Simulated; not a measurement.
CsBr (rocksalt), relaxed with r2SCAN. It is cubic, Fm-3m (No. 225); conventional cell a = 7.314 Å, 48.91 Å³ an atom. Cs is surrounded by 6 Br at 3.66 Å; Br is surrounded by 6 Cs at 3.66 Å.

The axes x, y and z are those of this cell:
```xyz
2
Lattice="0.0000 3.6570 3.6570 3.6570 0.0000 3.6570 3.6570 3.6570 0.0000" Properties=species:S:1:pos:R:3 pbc="T T T"
Cs    0.0000    0.0000    0.0000
Br    3.6570    3.6570    3.6570
```

Unstrained: With PBE the gap is 4.349 eV and direct, at Γ. With r2SCAN the gap is 4.908 eV and direct, at Γ. HSE06 gives a direct gap of 5.468 eV at Γ. Meshes: PBE 6×6×6, r2SCAN 6×6×6, HSE06 4×4×4. Strains are changes of length per length. After each strain the atoms were relaxed again with r2SCAN within the symmetry that the strain leaves, so tilts or polar shifts that break it weren't tested; points keep the names that they have in the unstrained zone. No spin polarisation and no zero-point or thermal motion; the cell was built from a prototype and may be hypothetical.

(1) Estimate what isotropic -4.03 % on every length does to the gap.

(2) Estimate what uniaxial -0.76 % along z, other directions held does to the gap.

(3) One strain changed the r2SCAN stress by xx -0.86, yy -0.13, zz -0.13 GPa (compression positive) and the gap by -0.114 eV (PBE), -0.117 eV (r2SCAN), -0.123 eV (HSE06). Which kind of strain was it, and roughly how large?

## Answers

(1) PBE: the gap goes from 4.349 to 4.662 eV (+0.313 eV); it turns from direct (Γ) to indirect (X → Γ); least and direct gap lie within 0.04 eV, so its kind isn't settled. r2SCAN: the gap goes from 4.908 to 5.225 eV (+0.317 eV); it turns from direct (Γ) to indirect (X → Γ); least and direct gap lie within 0.04 eV, so its kind isn't settled. HSE06: the gap goes from 5.468 to 5.801 eV (+0.333 eV); it turns from direct (Γ) to indirect (X → Γ); least and direct gap lie within 0.04 eV, so its kind isn't settled. The r2SCAN energy rises by 32.8 meV an atom.

(2) PBE: the gap goes from 4.349 to 4.359 eV (+0.010 eV); with r2SCAN the top three valence levels at Γ, degenerate before, become 1+2 from the top over 14 meV. r2SCAN: the gap goes from 4.908 to 4.918 eV (+0.010 eV). HSE06: the gap goes from 5.468 to 5.479 eV (+0.011 eV). The r2SCAN energy rises by 0.3 meV an atom.

(3) Uniaxial +3.9 % along x, other directions held. The pattern of the stress gives the kind; the size needs the stiffness, so it is an estimate.

The runs are scalar-relativistic, without spin-orbit coupling.

The meshes of the hybrids are coarse, so their gaps aren't converged to the digits shown.

The splittings at Γ are without spin-orbit coupling, which regroups them where it is of like size or larger.

Wall time of the runs with 2 atoms in the input: PBE single point (4 runs), 0.98 to 5 s each; r2SCAN single point (4 runs), 2.6 to 10 s each; HSE06 single point (4 runs), 21 s to 4 min each. They ran on 2 to 4 threads (processor not recorded). Launch command of the longest: `dft run input.yaml --threads 2 --pin off --max-ram 2211MiB --backend cpu --events-out ev --progress --plain --runs-dir out`. This isn't a like-for-like benchmark. The program was a development build.
